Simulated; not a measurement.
Wurtzite GaAs, relaxed with r2SCAN, was run under altered settings. All numbers are computed, without spin polarisation but where a row says otherwise.

```
Ga As
1.0
     3.99439    0.00000    0.00000
    -1.99720    3.45925    0.00000
     0.00000    0.00000    6.58457
Ga As
2 2
Cartesian
  0.0000 2.3062 0.0039
  1.9972 1.1531 3.2962
  0.0000 2.3062 2.4653
  1.9972 1.1531 5.7576
```

The base run's other keys:
```yaml
kpoints:
  mp_grid: { grid: [6, 6, 2] }
hamiltonian:
  xc: hse06
scf:
  occupations: { method: fixed }
  n_extra_bands: 5
```

It takes 19 iterations with 1763 plane waves at 420 eV and 14 k points, and leaves a mean stress of +0.56 GPa. The gap over this mesh is 1.356 eV.

Outcomes, with energy and stress as changes against the base:
```csv
setting,outcome,ΔF (meV/atom),Δ mean stress (GPa),gap on the mesh (eV),iterations
"PBE hybrid, exx coeff 0.75, omega 0.1 1/Å",converged,–,-4.0,4.048,28
"PBE hybrid, exx coeff 0.05, omega 0.1 1/Å",converged,–,+1.6,0.678,14
scf.mixing.ndim: 2,converged,0.0,0.0,1.356,18
scf.occupations: fermi_dirac 4,cut off,–,–,–,89
```
A dash marks a value that wasn't obtained or can't be compared. «Cut off» means the job's short time limit, which needn't be the setting's fault. Stress is positive in compression. The base's mesh is coarse for a hybrid, so its own values aren't converged.

- PBE hybrid, exx coeff 0.75, omega 0.1 1/Å. That is 75 % exact exchange, screened with ω = 0.1 1/Å, against HSE06's 25 % screened at 0.208 1/Å. The mean stress moves by -4.0 GPa and the gap on the mesh by +2.692 eV (to 4.048). Totals of different functionals aren't comparable. The program warns that on this mesh the truncation of the exchange isn't bounded, so part of the change can be an error of the mesh.
- PBE hybrid, exx coeff 0.05, omega 0.1 1/Å. That is 5 % exact exchange, screened with ω = 0.1 1/Å, against HSE06's 25 % screened at 0.208 1/Å. The mean stress moves by +1.6 GPa and the gap on the mesh by -0.679 eV (to 0.678). Totals of different functionals aren't comparable. The program warns that on this mesh the truncation of the exchange isn't bounded, so part of the change can be an error of the mesh.
- scf.occupations: fermi_dirac 4. The run had no result when its short time limit came, after 89 iterations (the base needs 19).

Within 1 meV an atom, 0.1 GPa and 0.005 eV of the base stay: scf.mixing.ndim: 2.

The runs are scalar-relativistic, without spin-orbit coupling.

The stress of a hybrid is loosely converged in these runs.

The meshes of the hybrids are coarse, so their gaps aren't converged to the digits shown.

Run times: 5 timed runs behind this (inputs of 4 atoms; 1 unconverged or failed) lasted 24 s to 2.3 min of wall time each (median 25 s), on 4 threads (processor not recorded). Of these: HSE06 single point, 25 s. Launch command: `dft run input.yaml --threads 4 --pin off --max-ram 3686MiB --backend cpu --events-out ev --progress --plain --runs-dir out`. The program was a development build.
